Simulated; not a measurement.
# Kick test of a cell of TaTi3Si8

The structure comes from a generated guess, relaxed at this level; another structure or a mixture of phases may lie lower.

Computed with DFT PBE, scalar-relativistic, plane waves, PAW. Settings: cutoff 420 eV, Γ-centred mesh 6×6×8 on the computed 12-atom cell, Gaussian smearing of 0.10 eV; no spin polarisation.

The cell below (12 atoms, space group C222 (No. 21)) is relaxed within its symmetry.

```
CELL_PARAMETERS angstrom
4.14420 -4.29334 0.00000
4.14420 4.29334 0.00000
0.00000 0.00000 4.81741
ATOMIC_POSITIONS crystal
Ti 0.00000 0.00000 0.50000
Ti 0.00000 0.50000 0.75272
Ti 0.50000 0.00000 0.24728
Ta 0.50000 0.50000 0.00000
Si 0.33592 0.33592 0.50000
Si 0.83902 0.83902 0.00000
Si 0.66408 0.66408 0.50000
Si 0.16098 0.16098 0.00000
Si 0.84223 0.33863 0.25461
Si 0.33863 0.84223 0.74539
Si 0.15777 0.66137 0.25461
Si 0.66137 0.15777 0.74539
```

For the test it was strained at random (σ = 1.5 % a component), the atoms were moved at random (σ = 0.15 Å), and all was relaxed again on a coarse 4×4×4 mesh (in the run’s order of axes) with 0.20 eV smearing, with no symmetry imposed.

Spin–orbit coupling, which can matter for Ta, is left out.

**Question.** Does it come back?

**Answer.** It returns, within 1 meV/atom of the unmoved cell on that mesh and with the same symmetry when read at 0.1 Å. No instability shows in this cell; modes of other wave vectors, which need another repeat, aren't tested.

Wall-clock times with 12 atoms in the input, where recorded: PBE single point, 20 s; PBE cell relaxation (2 runs), 3.9 to 6.3 min each. They ran on 4 threads of Intel Xeon at 2.5 GHz (Skylake/Cascade Lake). Launch command: `dft run input.yaml --threads 4 --pin off --max-ram 8192MiB --backend cpu --events-out ev --progress --plain --runs-dir out`. The times give a sense of scale, and aren't a controlled comparison. The hosts were shared, and the program was a development build.
